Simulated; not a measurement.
# TePd under changes of volume

One of the cells (27.758 Å³/atom); the others are scaled copies at fixed shape and fractional positions:

```
Pd Te
1.0
     4.03477    0.00000    0.00000
    -2.01739    3.49422    0.00000
     0.00000    0.00000    3.93774
Pd Te
1 1
Direct
  0.00000 0.00000 0.00000
  0.66667 0.33333 0.50000
```

Measurements of this composition are mostly on another form, of space group No. 194.

| Quantity | Value |
| --- | --- |
| Program | unnamed code |
| Functional | PBE |
| Potentials or basis | built-in PAW |
| Cutoff | 420 eV (not typed: the program's choice for these potentials) |
| k mesh | 8 × 8 × 7 |
| Occupations | fermi-dirac, width 0.05 eV |
| Spin | no spin polarisation |

```tsv
volume (Å³/atom)	energy over the lowest point (meV/atom)	pressure (GPa)
26.092	0.00	-9.4
26.648	33.84	-10.1
27.203	69.88	-10.7
27.758	107.75	-11.1
28.313	147.12	-11.5
28.868	?	?
29.423	229.24	-12.1
```

Question: What does the run at 28.868 Å³/atom give?

Answer: Energy over the lowest point 187.70 meV/atom; pressure -11.8 GPa.

Worked out: A Birch-Murnaghan fit of order 3 (a polynomial in V^(-2/3)) to the other rows has no minimum within the range. It gives 187.71 meV/atom at 28.868 Å³/atom, against the run's 187.70, and -dE/dV = -11.9 GPa, against -11.8.

Energies are extrapolated to zero smearing.

Timing: 7 timed runs behind this (PBE single point; inputs of 2 atoms) needed 2.2 to 3 s of wall time each (median 2.3 s), on one thread of Intel Xeon at 2.3 GHz. Launch command: `dft run input.yaml --threads 1 --pin off --max-ram 3584MiB --backend cpu --events-out ev --progress --plain --runs-dir out`. The hosts were shared, so the times are rough. The program was a development build.
